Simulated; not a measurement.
**Is this SnS structure a true minimum?**

The cell was found from a structure generator's guess, not taken from experiment.

All numbers below come from an electronic-structure code, DFT PBE, scalar-relativistic, plane waves, PAW. Cutoff 420 eV; k points 6×6×6 on the computed 2-atom cell (Γ-centred); Gaussian smearing, width 0.02 eV; no spin polarisation.

The cell below (2 atoms, space group R3m (No. 160)) is relaxed within its symmetry.

```yaml
crystal:
  lattice:
    - [2.47855, 1.43099, 2.63714]
    - [-2.47855, 1.43099, 2.63714]
    - [0.00000, -2.86198, 2.63714]
  atoms:
    - { symbol: Sn, position: [0.70160, 0.70160, 0.70160] }
    - { symbol: S, position: [0.03262, 0.03262, 0.03262] }
```

For the test a repeat of it with 4 atoms (edges 3.89, 3.89, 7.78 Å) was strained at random (σ = 1.5 % a component), the atoms were moved at random (σ = 0.10 Å), and all was relaxed again on a coarse 4×4×2 mesh (in the run’s order of axes) with 0.10 eV smearing, with no symmetry imposed.

Problem. Is the structure stable against such a distortion?

Solution. It doesn't return. The energy falls by 38 meV/atom on that mesh, the volume changes by 2.0 %, and the end has space group P3m1 (No. 156) at a loose tolerance. Relaxed again on a 12×12×8 mesh with 0.02 eV smearing, the new structure lies 42 meV/atom below the first (mesh in the axes of the run's cell; the cell below is made exact in the group named). Space group P3m1 (No. 156), trigonal, a = 3.846 Å, c = 4.549 Å. Sn has 3 S at 2.66 Å; S is surrounded by 3 Sn at 2.66 Å.

```cif
data_structure
_symmetry_space_group_name_H-M 'P3m1'
_symmetry_Int_Tables_number 156
_cell_length_a 3.8458
_cell_length_b 3.8458
_cell_length_c 4.5492
_cell_angle_alpha 90.000
_cell_angle_beta 90.000
_cell_angle_gamma 120.000
_cell_volume 58.27
loop_
_atom_site_label
_atom_site_type_symbol
_atom_site_symmetry_multiplicity
_atom_site_Wyckoff_symbol
_atom_site_fract_x
_atom_site_fract_y
_atom_site_fract_z
_atom_site_occupancy
Sn1 Sn 1 a 0.00000 0.00000 0.29297 1
S1 S 1 c 0.66667 0.33333 0.97281 1
```

Wall times, where recorded: PBE single point (4 atoms), 3.6 s; PBE cell relaxation (3 runs, 2 to 4 atoms), 20 s to 1.7 min each. They ran on one thread of Arm Neoverse V1. Launch command: `dft run input.yaml --threads 1 --pin off --max-ram 2560MiB --backend cpu --events-out ev --progress --plain --runs-dir out`. This isn't a like-for-like benchmark. The hosts were shared with other jobs. The program was a development build.
